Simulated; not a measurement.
# MgTe: the cost of one run

Program: an electronic-structure code. Level of theory: DFT PBEsol, scalar-relativistic, plane waves, PAW. These are calculated values, not measurements.

2 further runs of the same task are left out: 2 set aside as unsound or not needed.

## Step 1: The structure to begin with

The structure is hexagonal, space group P6_3mc (No. 186). The conventional cell has a = 3.948 Å, b = 3.948 Å, c = 6.520 Å, α = 90.00°, β = 90.00°, γ = 120.00°. Be (site symmetry 3m) has 4 Te at 2.42 to 2.43 Å as nearest neighbours. Te (site symmetry 3m) has 4 Be at 2.42 to 2.43 Å as nearest neighbours.

Coordinates:

```
CELL_PARAMETERS angstrom
3.94752 0.00000 0.00000
-1.97376 3.41866 0.00000
0.00000 0.00000 6.51991
ATOMIC_POSITIONS crystal
Be 0.66667 0.33333 0.50078
Be 0.33333 0.66667 0.00078
Te 0.66667 0.33333 0.87422
Te 0.33333 0.66667 0.37422
```

It goes back to an entry of the Materials Project, which need not be the stable form.

This cell was relaxed beforehand with the same method: volume 22.00 Å³/atom, gap on the mesh 2.14 eV.

## Step 2: Swap Be → Mg

The start of MgTe: fractional positions of relaxed BeTe, cell scaled by 1.125, a guess from tabulated radii.

## Step 3: A first look at the start (MgTe)

input.yaml reads:

```yaml
crystal:
  lattice:
    - [4.440448953, 0.0, 0.0]
    - [-2.2202244765, 3.8455415975, 0.0]
    - [0.0, 0.0, 7.3340472285]
  atoms:
    - { symbol: Mg, position: [0.6666666667, 0.3333333333, 0.5007799926] }
    - { symbol: Mg, position: [0.3333333333, 0.6666666667, 0.0007799926] }
    - { symbol: Te, position: [0.6666666667, 0.3333333333, 0.8742210074] }
    - { symbol: Te, position: [0.3333333333, 0.6666666667, 0.3742210074] }
basis:
  ecutwfc: 420
kpoints:
  mp_grid: { grid: [6, 6, 4] }
hamiltonian:
  xc: pbesol
scf:
  occupations: { method: gaussian, width: 0.1 }
output:
  forces: true
  stress: true
  eigenvalues: true
```

Started as:

```console
$ dft run input.yaml --threads 1 --pin off --max-ram 2560MiB --backend cpu --events-out ev --progress --plain --runs-dir out
```

**Question.** How long does this run take on 1 thread of Arm Neoverse V2, shared host, and how much memory does it need?

About 7.1 s, with a peak of 0.4 GiB.
